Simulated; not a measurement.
Low-index surfaces of HfB, space group Fm-3m (No. 225). Relaxed bulk:

```yaml
crystal:
  lattice:
    - [0.00000, 2.41690, 2.41690]
    - [2.41690, 0.00000, 2.41690]
    - [2.41690, 2.41690, 0.00000]
  atoms:
    - { symbol: Hf, position: [0.50000, 0.50000, 0.50000] }
    - { symbol: B, position: [0.00000, 0.00000, 0.00000] }
```

Miller indices refer to the conventional cell, a = 4.834 Å, b = 4.834 Å, c = 4.834 Å, α = 90.00°, β = 90.00°, γ = 90.00°.

The calculation used DFT PBE, scalar-relativistic, plane waves, PAW. Cutoff 420 eV, Γ-centred meshes, Gaussian smearing of 0.10 eV, no spin polarisation.

All atoms of each slab relax at the bulk's in-plane cell, with a dipole correction; γ is the mean of a slab's two faces. Bonds are neighbours within 10 % of the shortest distances in the bulk.

Task: Order these faces by relaxed surface energy, lowest first.
A. (110), ending in HfB (7 planes)
B. (100), ending in HfB (5 planes)
C. (111), ending in B and Hf (8 planes)

Result: B (1.96 J/m²), A (2.66 J/m²), C (3.35 J/m²).

Task: What are the details?

Result: 
```json
{"face": "(100), ending in HfB", "planes": "5", "thickness (Å)": "9.7", "area (Å²)": "11.68", "cut bonds per Å²": "0.171", "γ as cut (J/m²)": "1.97", "γ relaxed (J/m²)": "1.96", "work function, top (eV)": "4.41"}
{"face": "(110), ending in HfB", "planes": "7", "thickness (Å)": "10.3", "area (Å²)": "16.52", "cut bonds per Å²": "0.242", "γ as cut (J/m²)": "2.87", "γ relaxed (J/m²)": "2.66", "work function, top (eV)": "3.56"}
{"face": "(111), ending in B and Hf", "planes": "8", "thickness (Å)": "9.8", "area (Å²)": "10.12", "cut bonds per Å²": "0.297", "γ as cut (J/m²)": "3.56", "γ relaxed (J/m²)": "3.35", "work function, top (eV)": "5.40"}
```

Faces whose slabs rebuild by over 0.8 Å, distort in their middle or lose their symmetry through the k mesh, and polar cuts of insulators, are left out. Of the terminations computed for a plane the cheapest is shown. Bulk energies on two k meshes leave up to 0.04 J/m² open.

The slabs are thin, so differences under about 0.05 J/m² or 0.1 eV aren't settled, and faces are 1×1 cells, without the reconstructions that some real ones have. Spin-orbit coupling is left out, which matters for the bands of heavy elements. The rocksalt structure is a prototype's; whether HfB takes it wasn't checked.

The order follows the density of bonds that each cut crosses: the fewer, the cheaper the face.

Wall-clock times, where recorded: PBE cell relaxation (3 runs, 2 atoms), 8.5 to 9.6 s each; PBE single point (6 runs, 2 to 14 atoms), 1.2 to 72 s each; PBE relaxation (3 runs, 8 to 14 atoms), 2.4 to 9.4 min each. They ran on 2 threads of Arm Neoverse V1. Launch command: `dft run input.yaml --threads 2 --pin off --max-ram 5632MiB --backend cpu --events-out ev --progress --plain --runs-dir out`. Each time covers all that its run computed. The hosts were shared, and the program was a development build.
